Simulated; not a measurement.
# 63Cu nuclear quadrupole resonance in Cu2O under strain

Cell: a COD entry, relaxed with PBE at fixed cell and then changed (z compressed by 3 %, ions relaxed).

```
CELL_PARAMETERS angstrom
4.26850 0.00000 0.00000
0.00000 4.26850 0.00000
0.00000 0.00000 4.14044
ATOMIC_POSITIONS crystal
Cu 0.25000 0.25000 0.25000
Cu 0.25000 0.75000 0.75000
Cu 0.75000 0.75000 0.25000
Cu 0.75000 0.25000 0.75000
O 0.00000 0.00000 0.00000
O 0.50000 0.50000 0.50000
```

Sites (sets of like atoms) are named by element and the number of their first atom in this list.

The numbers come from a DFT calculation (PBE, plane waves and PAW, scalar-relativistic, 420 eV cutoff, Γ-centred 7×7×7 k-points, Fermi–Dirac smearing 0.02 eV).

63Cu: I = 3/2, Q = -220.0 mb (year-2017 value). Static lattice, zero field.

Task: Predict the zero-field 63Cu lines of each site.

Result: For I = 3/2 there is one line, ν = (|C_Q|/2)(1 + η²/3)^½.

```
site       atoms  V_zz (10²¹ V/m²)  C_Q (MHz)     η  line frequencies (MHz)
  Cu  1, 2, 3, 4             -5.76       30.6  0.03                    15.3
```

Task: And for ⁶⁵Cu (I = 3/2, Q = -204.0 mb) on Cu?

Result: C_Q scales with Q to 28.4 MHz, with lines at 14.2 MHz.

At Cu V_zz points along the line of its two bonds (within 1°).

Semilocal functionals underestimate gradients at Cu(I) with two or three neighbours, in Cu₂O by a fifth to nearly a half. At this changed cell the PBE pressure is 6 GPa.

Cost: the run behind this (6 atoms in its input) took 8.2 s (wall time) on one thread of Intel Xeon 6975P-C (Granite Rapids), with a peak memory of 0.49 GiB. The command was `dft run input.yaml --threads 1 --pin off --max-ram 3072MiB --backend cpu --events-out ev --progress --plain --runs-dir out`. The host was shared, and the program was a development build.
